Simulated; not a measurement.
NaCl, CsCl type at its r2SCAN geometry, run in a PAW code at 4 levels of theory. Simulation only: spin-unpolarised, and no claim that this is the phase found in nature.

The LDA input:
```yaml
crystal:
  lattice:
    - [3.4595452951, 0.0, 0.0]
    - [0.0, 3.4595452951, 0.0]
    - [0.0, 0.0, 3.4595452951]
  atoms:
    - { symbol: Na, position: [0.0, 0.0, 0.0] }
    - { symbol: Cl, position: [0.5, 0.5, 0.5] }
kpoints:
  mp_grid: { grid: [8, 8, 8] }
  band_path:
    path:
      - [0.0, 0.0, 0.0]
      - [0.0, 0.5, 0.0]
      - [0.5, 0.5, 0.0]
      - [0.5, 0.5, 0.5]
      - [0.0, 0.5, 0.5]
    npoints: 1
hamiltonian:
  xc: lda
scf:
  occupations: { method: fixed }
  n_extra_bands: 4
output:
  forces: true
  stress: true
  eigenvalues: true
```

Main results, then, where recorded, the levels near the gap in eV from the Fermi energy (columns number the bands from 0), one row a point of the path (Γ, X, M, R, M):
```
Crystal: 2 atoms, lattice volume = 41.405 Å³
Symmetry: 48 space group operations
Space group: Pm-3m (ITA 221)
```
```
Basis set: ecut = 420 eV, 799 PW (Γ)
Bands: 12, of which v1, the nominal top of the filled ones, is band 8 counted from 1 (7 counted from 0)
k-points: 35 of 512
Free energy (F): -2514.039252 eV
Fermi energy:    2.438858 eV
--- Stress (GPa, compression-positive) ---
       -2.306873       0.000000       0.000000
        0.000000      -2.306873       0.000000
        0.000000       0.000000      -2.306873
  P = ⅓ Tr σ = -2.3069 GPa (-23.069 kbar)
```
```tsv
band_4	band_5	band_6	band_7	band_8	band_9	band_10
-13.469	-0.540	-0.540	-0.540	3.719	8.181	8.181
-13.062	-3.218	-0.284	-0.284	6.651	8.496	10.158
-12.764	-2.467	-2.467	0.000	5.174	9.603	10.886
-12.456	-2.013	-2.013	-2.013	6.749	6.749	6.749
-12.764	-2.467	-2.467	0.000	5.174	9.603	10.886
```

With LDA the valence top lies at M and the conduction bottom at Γ, 3.72 eV higher; the smallest vertical gap, at Γ, is 4.26 eV.

Q: Another run on the same cell gave
```
Basis set: ecut = 500 eV, 1021 PW (Γ)
Bands: 12, of which v1, the nominal top of the filled ones, is band 8 counted from 1 (7 counted from 0)
k-points: 20 of 216
hybrid outer 1: dexx = +4.647e-5 eV, tail = 1.65e-7 eV
hybrid outer 2: dexx = +1.432e-9 eV, tail = 1.54e-9 eV, Δε = 2.49e-4 eV
Free energy (F): -2575.841437 eV
Fermi energy:    1.824088 eV
--- Stress (GPa, compression-positive) ---
       -0.068723       0.000000       0.000000
        0.000000      -0.068723       0.000000
        0.000000       0.000000      -0.068723
  P = ⅓ Tr σ = -0.0687 GPa (-0.687 kbar)
```
```tsv
band_4	band_5	band_6	band_7	band_8	band_9	band_10
-14.524	-0.554	-0.554	-0.554	5.596	9.870	9.870
-14.110	-3.235	-0.292	-0.292	8.510	10.545	11.899
-13.798	-2.525	-2.525	0.000	6.913	11.477	12.964
-13.476	-2.077	-2.077	-2.077	8.429	8.429	8.429
-13.798	-2.525	-2.525	0.000	6.913	11.477	12.964
```
Which level of theory and mesh gave it?

A: It is r2SCANh, judged by the exchange loop and the size of the gap (a near hybrid could fit too), on 6×6×6; the blocks that differ from the first input, but for the band path:
```yaml
kpoints:
  mp_grid: { grid: [6, 6, 6] }
hamiltonian:
  xc: r2scanh
```
The r2SCANh gap is indirect, 5.60 eV (M to Γ), below the direct gap of 6.15 eV at Γ. The mean stress, -0.1 GPa, is small, and the program warns that its thresholds are loose for a hybrid's stress.

HSE06. Against the first input these blocks differ (the band path and keys that only write files left aside):
```yaml
kpoints:
  mp_grid: { grid: [6, 6, 6] }
hamiltonian:
  xc: hse06
```

```
Basis set: ecut = 420 eV, 799 PW (Γ)
Bands: 12, of which v1, the nominal top of the filled ones, is band 8 counted from 1 (7 counted from 0)
k-points: 20 of 216
Exchange kernel: α = 0.2500, screened, ω = 0.2079 Å⁻¹, Wigner–Seitz truncation, v(0) = 1045.8798 eV·Å³, q-mesh 6×6×6
hybrid outer 1: dexx = +2.019e-3 eV, tail = 7.68e-6 eV
hybrid outer 2: dexx = +8.122e-8 eV, tail = 7.20e-9 eV, Δε = 3.05e-3 eV
Free energy (F): -2570.173805 eV
Fermi energy:    1.751990 eV
--- Stress (GPa, compression-positive) ---
        0.550436       0.000000       0.000000
        0.000000       0.550436       0.000000
        0.000000       0.000000       0.550436
  P = ⅓ Tr σ = 0.5504 GPa (5.504 kbar)
```
```tsv
band_4	band_5	band_6	band_7	band_8	band_9	band_10
-14.765	-0.564	-0.564	-0.564	5.429	9.845	9.845
-14.343	-3.314	-0.296	-0.296	8.399	10.377	11.873
-14.026	-2.580	-2.580	0.000	6.842	11.379	12.836
-13.701	-2.120	-2.120	-2.120	8.426	8.426	8.426
-14.026	-2.580	-2.580	0.000	6.842	11.379	12.836
```

With HSE06 the valence top lies at M and the conduction bottom at Γ, 5.43 eV higher; the smallest vertical gap, at Γ, is 5.99 eV. At this geometry HSE06 finds +0.6 GPa, compression counted positive: its own equilibrium volume is larger. (The program warns that its thresholds are loose for a hybrid's stress.)

Q: In the first input these blocks are replaced (the band path and keys that only write files left aside):
```yaml
kpoints:
  mp_grid: { grid: [6, 6, 6] }
hamiltonian:
  xc: pbe0
```
What comes out?

A:
```
Basis set: ecut = 420 eV, 799 PW (Γ)
Bands: 12, of which v1, the nominal top of the filled ones, is band 8 counted from 1 (7 counted from 0)
k-points: 20 of 216
hybrid outer 1: dexx = +2.846e-3 eV, tail = 1.14e-5 eV
hybrid outer 2: dexx = +1.132e-7 eV, tail = 3.25e-9 eV, Δε = 3.64e-3 eV
Free energy (F): -2570.536480 eV
Fermi energy:    1.353037 eV
--- Stress (GPa, compression-positive) ---
        0.470140       0.000000       0.000000
        0.000000       0.470140       0.000000
        0.000000       0.000000       0.470140
  P = ⅓ Tr σ = 0.4701 GPa (4.701 kbar)
```
```tsv
band_4	band_5	band_6	band_7	band_8	band_9	band_10
-14.804	-0.565	-0.565	-0.565	6.146	10.587	10.587
-14.380	-3.353	-0.298	-0.298	9.130	11.141	12.635
-14.062	-2.606	-2.606	0.000	7.582	12.132	13.586
-13.736	-2.139	-2.139	-2.139	9.167	9.167	9.167
-14.062	-2.606	-2.606	0.000	7.582	12.132	13.586
```
With PBE0 the valence top lies at M and the conduction bottom at Γ, 6.15 eV higher; the smallest vertical gap, at Γ, is 6.71 eV. The mean stress, +0.5 GPa, is small, and the program warns that its thresholds are loose for a hybrid's stress.

The hybrids run on coarser meshes, which limits their stresses and small splittings of levels.

Totals of different functionals can't be compared.

The meshes of the hybrids are coarse, so their gaps aren't converged to the digits shown.

Wall times with 2 atoms in the input: LDA single point, 0.66 s; PBE band structure, 0.94 s; r2SCAN relaxation, 3.1 s; PBE relaxation, 3.5 s; PBE0 single point, 16 s; HSE06 single point, 17 s; r2SCANh single point, 19 s. They ran on 4 threads of AMD EPYC 7R43 (Zen 3). Launch command: `dft run input.yaml --threads 4 --pin off --max-ram 7372MiB --backend cpu --events-out ev --progress --plain --runs-dir out`. The times give a sense of scale, and aren't a controlled comparison. The hosts were shared, so the times are rough. The program was a development build.
